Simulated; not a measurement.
Wurtzite NaF (no longer in that coordination) at its r2SCAN geometry, run in a PAW code at 4 levels of theory. Spin-unpolarised throughout. Whether this structure exists isn't addressed.

The r2SCAN input:
```yaml
crystal:
  lattice:
    - [3.8680646418, 0.0, 0.0]
    - [-1.9340323209, 3.3498422433, 0.0]
    - [0.0, 0.0, 4.5513806497]
  atoms:
    - { symbol: Na, position: [0.3333333333, 0.6666666667, -0.0625] }
    - { symbol: Na, position: [0.6666666667, 0.3333333333, 0.4375] }
    - { symbol: F, position: [0.3333333333, 0.6666666667, 0.4375] }
    - { symbol: F, position: [0.6666666667, 0.3333333333, 0.9375] }
kpoints:
  mp_grid: { grid: [12, 12, 6] }
  band_path:
    path:
      - [0.0, 0.0, 0.0]
      - [0.5, 0.0, 0.0]
      - [0.3333333333, 0.3333333333, 0.0]
      - [0.0, 0.0, 0.5]
      - [0.5, 0.0, 0.5]
      - [0.3333333333, 0.3333333333, 0.5]
    npoints: 1
hamiltonian:
  xc: r2scan
scf:
  occupations: { method: fixed }
  n_extra_bands: 5
output:
  forces: true
  stress: true
  eigenvalues: true
```

Main results, then, where recorded, the levels near the gap in eV from the Fermi energy (columns number the bands from 0), one row a point of the path (Γ, M, K, A, L, H):
```
Crystal: 4 atoms, lattice volume = 58.974 Å³
Symmetry: 24 space group operations
Space group: P63/mmc (ITA 194)
```
```
Basis set: ecut = 500 eV, 1475 PW (Γ)
Bands: 21, of which v1, the nominal top of the filled ones, is band 16 counted from 1 (15 counted from 0)
k-points: 76 of 864
Free energy (F): -4602.486374 eV
Fermi energy:    -0.782528 eV
--- Stress (GPa, compression-positive) ---
        0.024973       0.000000       0.000000
        0.000000       0.024973       0.000000
        0.000000       0.000000       0.027231
  P = ⅓ Tr σ = 0.0257 GPa (0.257 kbar)
```
```tsv
band_13	band_14	band_15	band_16	band_17	band_18
-0.297	-0.297	0.000	6.335	13.681	13.840
-0.599	-0.357	-0.174	9.338	11.420	13.526
-0.526	-0.526	-0.234	9.607	12.773	12.773
-0.455	-0.455	-0.455	8.644	8.644	17.481
-0.476	-0.261	-0.261	10.456	10.456	13.498
-0.676	-0.166	-0.166	10.794	10.794	13.881
```

The r2SCAN gap is direct at Γ: 6.34 eV.

r2SCANh. Against the first input these blocks differ (the band path and keys that only write files left aside):
```yaml
kpoints:
  mp_grid: { grid: [6, 6, 4] }
hamiltonian:
  xc: r2scanh
```

```
Basis set: ecut = 500 eV, 1475 PW (Γ)
Bands: 21, of which v1, the nominal top of the filled ones, is band 16 counted from 1 (15 counted from 0)
k-points: 21 of 144
hybrid outer 1: dexx = +3.512e-4 eV, tail = 3.76e-7 eV
hybrid outer 2: dexx = +1.630e-9 eV, tail = 2.62e-9 eV, Δε = 3.10e-4 eV
Free energy (F): -4601.933377 eV
Fermi energy:    -1.542353 eV
--- Stress (GPa, compression-positive) ---
       -0.258896       0.000000       0.000000
        0.000000      -0.258896       0.000000
        0.000000       0.000000      -0.334489
  P = ⅓ Tr σ = -0.2841 GPa (-2.841 kbar)
```
```tsv
band_13	band_14	band_15	band_16	band_17	band_18
-0.300	-0.300	0.000	7.356	14.762	14.901
-0.608	-0.367	-0.177	10.366	12.507	14.559
-0.540	-0.540	-0.239	10.633	13.876	13.876
-0.465	-0.465	-0.465	9.680	9.680	18.547
-0.486	-0.267	-0.267	11.488	11.488	14.607
-0.686	-0.171	-0.171	11.824	11.824	14.974
```

With r2SCANh the gap is 7.36 eV and direct, at Γ. The mean stress, -0.3 GPa, is small, and the program warns that its thresholds are loose for a hybrid's stress.

Question: In the first input these blocks are replaced (the band path and keys that only write files left aside):
```yaml
kpoints:
  mp_grid: { grid: [6, 6, 4] }
hamiltonian:
  xc: hse06
```
What comes out?

Answer:
```
Basis set: ecut = 420 eV, 1143 PW (Γ)
Bands: 21, of which v1, the nominal top of the filled ones, is band 16 counted from 1 (15 counted from 0)
k-points: 21 of 144
Exchange kernel: α = 0.2500, screened, ω = 0.2079 Å⁻¹, Wigner–Seitz truncation, v(0) = 1045.3097 eV·Å³, q-mesh 6×6×4
hybrid outer 1: dexx = +6.873e-3 eV, tail = 1.83e-5 eV
hybrid outer 2: dexx = +3.035e-7 eV, tail = 1.21e-8 eV, Δε = 2.20e-3 eV
Free energy (F): -4594.704763 eV
Fermi energy:    -1.837516 eV
--- Stress (GPa, compression-positive) ---
        0.909042       0.000000       0.000000
        0.000000       0.909042       0.000000
        0.000000       0.000000       1.200051
  P = ⅓ Tr σ = 1.0060 GPa (10.060 kbar)
```
```tsv
band_13	band_14	band_15	band_16	band_17	band_18
-0.302	-0.302	0.000	7.745	15.097	15.205
-0.623	-0.376	-0.180	10.857	12.714	15.004
-0.555	-0.555	-0.243	11.139	14.075	14.075
-0.473	-0.473	-0.473	10.073	10.073	18.700
-0.497	-0.270	-0.270	11.949	11.949	14.820
-0.694	-0.174	-0.174	12.310	12.310	15.199
```
With HSE06 the gap is 7.74 eV and direct, at Γ. The mean pressure is +1.0 GPa (compression positive), so HSE06 would enlarge the cell's volume. (The program warns that its thresholds are loose for a hybrid's stress.)

Question: In the first input these blocks are replaced (the band path and keys that only write files left aside):
```yaml
kpoints:
  mp_grid: { grid: [6, 6, 4] }
hamiltonian:
  xc: pbe0
```
What comes out?

Answer:
```
Basis set: ecut = 420 eV, 1143 PW (Γ)
Bands: 21, of which v1, the nominal top of the filled ones, is band 16 counted from 1 (15 counted from 0)
k-points: 21 of 144
hybrid outer 1: dexx = +9.027e-3 eV, tail = 2.57e-5 eV
hybrid outer 2: dexx = +5.412e-7 eV, tail = 1.56e-8 eV, Δε = 2.27e-3 eV
Free energy (F): -4595.209739 eV
Fermi energy:    -2.251102 eV
--- Stress (GPa, compression-positive) ---
        0.878748       0.000000       0.000000
        0.000000       0.878748       0.000000
        0.000000       0.000000       1.158007
  P = ⅓ Tr σ = 0.9718 GPa (9.718 kbar)
```
```tsv
band_13	band_14	band_15	band_16	band_17	band_18
-0.303	-0.303	0.000	8.522	15.894	15.994
-0.630	-0.380	-0.183	11.642	13.511	15.783
-0.561	-0.561	-0.246	11.923	14.875	14.875
-0.478	-0.478	-0.478	10.860	10.860	19.502
-0.502	-0.274	-0.274	12.732	12.732	15.621
-0.702	-0.177	-0.177	13.093	13.093	15.995
```
PBE0 gives a direct gap of 8.52 eV at Γ. At this geometry PBE0 finds +1.0 GPa, compression counted positive: its own equilibrium volume is larger. (The program warns that its thresholds are loose for a hybrid's stress.)

The hybrids run on coarser meshes, which limits their stresses and small splittings of levels.

Totals of different functionals can't be compared.

The meshes of the hybrids are coarse, so their gaps aren't converged to the digits shown.

Wall time of the runs with 4 atoms in the input: PBE band structure, 6.6 s; r2SCAN single point, 12 s; r2SCAN relaxation, 20 s; PBE0 single point, 71 s; HSE06 single point, 72 s; r2SCANh single point, 92 s; PBE relaxation, 1.7 min. They ran on 2 threads of Arm Neoverse N1. Launch command: `dft run input.yaml --threads 2 --pin off --max-ram 2211MiB --backend cpu --events-out ev --progress --plain --runs-dir out`. This isn't a like-for-like benchmark. The hosts were shared, and the program was a development build.
